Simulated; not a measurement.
**TlSbTe2: further runs on the relaxed cell**

One table from this session's results is given with a row withheld; the runs are named, their logs left out.

Method: DFT PBE, scalar-relativistic, plane waves, PAW.

2 further runs of the same task are left out: 2 set aside as unsound or not needed.

## The starting structure

The structure is trigonal, space group R-3m (No. 166). Conventional cell: a = 4.498 Å, b = 4.498 Å, c = 23.851 Å, α = 90.00°, β = 90.00°, γ = 120.00°. Around Tl (site symmetry -3m) lie 6 Te at 3.44 Å. Sb (site symmetry -3m) is surrounded by 6 Te at 3.12 Å. Te (site symmetry 3m) is surrounded by 3 Sb at 3.12 Å and 3 Tl at 3.44 Å.

Coordinates:

```cif
data_structure
_symmetry_space_group_name_H-M 'R-3m:H'
_symmetry_Int_Tables_number 166
_cell_length_a 4.4984
_cell_length_b 4.4984
_cell_length_c 23.8515
_cell_angle_alpha 90.000
_cell_angle_beta 90.000
_cell_angle_gamma 120.000
_cell_volume 417.99
loop_
_atom_site_label
_atom_site_type_symbol
_atom_site_symmetry_multiplicity
_atom_site_Wyckoff_symbol
_atom_site_fract_x
_atom_site_fract_y
_atom_site_fract_z
_atom_site_occupancy
Tl1 Tl 3 a 0.00000 0.00000 0.00000 1
Sb1 Sb 3 b 0.66667 0.33333 0.83333 1
Te1 Te 6 c 0.33333 0.66667 0.90545 1
```

This cell was relaxed beforehand with the same method: volume 34.83 Å³/atom, gap on the mesh 0.18 eV.

Set-up of the first run:

The input, input.yaml:

```yaml
crystal:
  lattice:
    - [2.2492120711, 1.2985831947, 7.9504895596]
    - [-2.2492120711, 1.2985831947, 7.9504895596]
    - [0.0, -2.5971663894, 7.9504895596]
  atoms:
    - { symbol: Tl, position: [0.0, 0.0, 0.0] }
    - { symbol: Sb, position: [0.5, 0.5, 0.5] }
    - { symbol: Te, position: [0.2387816065, 0.2387816065, 0.2387816065] }
    - { symbol: Te, position: [0.7612183935, 0.7612183935, 0.7612183935] }
basis:
  ecutwfc: 420
kpoints:
  mp_grid: { grid: [9, 9, 9] }
hamiltonian:
  xc: pbesol
scf:
  occupations: { method: gaussian, width: 0.01 }
output:
  forces: true
  stress: true
  eigenvalues: true
relax:
  adjacent_minimum: "off"
  f_tol: 0.005
  max_steps: 50
  cell: { stress_tol: 0.05 }
```

On the command line:

```sh
dft run input.yaml --threads 2 --pin off --max-ram 5120MiB --backend cpu --events-out ev --progress --plain --runs-dir out
```

Steps of the session up to this table: Relaxing with PBEsol; The cell under PBE+D3(BJ); Relaxing with LDA.

One of the session's tables, all rows but one given; the rest of the session is left out.

| functional | a (Å) | b (Å) | c (Å) | volume (Å³/atom) | gap on the mesh (eV) |
| --- | --- | --- | --- | --- | --- |
| PBE | 8.364 | 8.364 | 8.364 | 34.83 | 0.18 |
| PBEsol | ? | ? | ? | ? | ? |
| PBE+D3(BJ) | 8.167 | 8.167 | 8.167 | 32.81 | 0.04 |
| LDA | 7.930 | 7.930 | 7.930 | 31.30 | 0.17 |

Estimate the missing values for PBEsol.

**Answer.** a (Å): 8.077; b (Å): 8.077; c (Å): 8.077; volume (Å³/atom): 32.38; gap on the mesh (eV): 0.06. In the column «a (Å)» it lies between LDA (7.930) and PBE+D3(BJ) (8.167).

The volumes rise in the order LDA, PBEsol, PBE+D3(BJ), PBE, over 11.3 %. PBE+D3(BJ) comes nearest to the reported cell (-0.4 %), which holds thermal expansion that these runs lack. Spin-orbit coupling is left out, which matters for the bands of Sb, Te, Tl. Near these geometries the D3 coefficients change with coordination, as the log warns; steps in energy, slope or pressure can stem from that.

Caveats from the session: Warnings in the runs' records: relaxed geometry near dispersion switch, dispersion switch in reach.

Wall-clock times with 4 atoms in the input, where recorded: PBE cell relaxation, 30 s; PBEsol cell relaxation, 94 s; PBE+D3(BJ) cell relaxation, 1.7 min; LDA cell relaxation, 1.9 min. They ran on 2 threads of Arm Neoverse V1. Each time covers all that its run computed. The hosts were shared, so the times are rough. The program was a development build.
